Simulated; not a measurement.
Structure: Ga2SbP, ordered on the wurtzite lattice (Cm) with 8 atoms a cell, at its r2SCAN minimum. Space group Cm (No. 8), monoclinic; conventional cell a = 15.155 Å, b = 4.085 Å, c = 7.073 Å, β = 117.4°, 24.30 Å³ an atom. P has 4 Ga at 2.42–2.44 Å; P has 4 Ga at 2.36–2.45 Å; Ga has 3 P at 2.44–2.45 Å and 1 Sb at 2.65 Å; Ga has 2 P at 2.42–2.44 Å and 2 Sb at 2.60 Å; Sb has 4 Ga at 2.60–2.61 Å; Sb has 4 Ga at 2.57–2.65 Å; Ga has 1 P at 2.36 Å and 3 Sb at 2.57–2.60 Å; Ga has 2 P at 2.42 Å and 2 Sb at 2.60–2.61 Å.

The questions ask for values computed with a plane-wave code on this geometry. These are computed values for a non-magnetic cell that may be hypothetical; none is a measurement.

Given (6×6×4 mesh): r2SCAN gives a direct gap of 0.38 eV at Γ.

(1) How does the gap change from r2SCAN to PBE (6×6×4)?

(2) Estimate the gap with PBE+SOC on 6×6×4.

(3) How does the gap change from r2SCAN to HSE06 (4×4×2)?

(4) Roughly how does the cost of the PBE+SOC run (6×6×4) compare with r2SCAN's (6×6×4)?

(5) What do these levels agree on?

Answers

(1) The PBE gap is direct at Γ: 0.05 eV. (With 0.02 eV of smearing so small a gap leaves both edges partly filled, and it could close between the points sampled.) The gap differs by -0.33 eV from r2SCAN's.

(2) PBE+SOC gives a direct gap of 0.07 eV at Γ. (With 0.02 eV of smearing so small a gap leaves both edges partly filled, and it could close between the points sampled.) Spin-orbit coupling itself accounts for +0.016 eV. The gap differs by -0.31 eV from r2SCAN's.

(3) With HSE06 the gap is 0.74 eV and direct, at Γ. The gap differs by +0.36 eV from r2SCAN's.

(4) About 4 times as much (9 core-minutes against 2.1 core-minutes, on 4 threads of Arm Neoverse V2, with other jobs on the host).

(5) Among these functionals the gap stays direct.

Only the levels marked +SOC include spin-orbit coupling.

The meshes of the hybrids are coarse, so their gaps aren't converged to the digits shown.

Small gaps with spin-orbit coupling can be splittings of inverted bands, not the fundamental gap; semilocal functionals often invert bands that the real crystal keeps in order.

Gaps under 0.1 eV (PBE, PBE+SOC) can't be told from a closed one: the bands may be in normal order or already inverted, which a gap's size doesn't show.
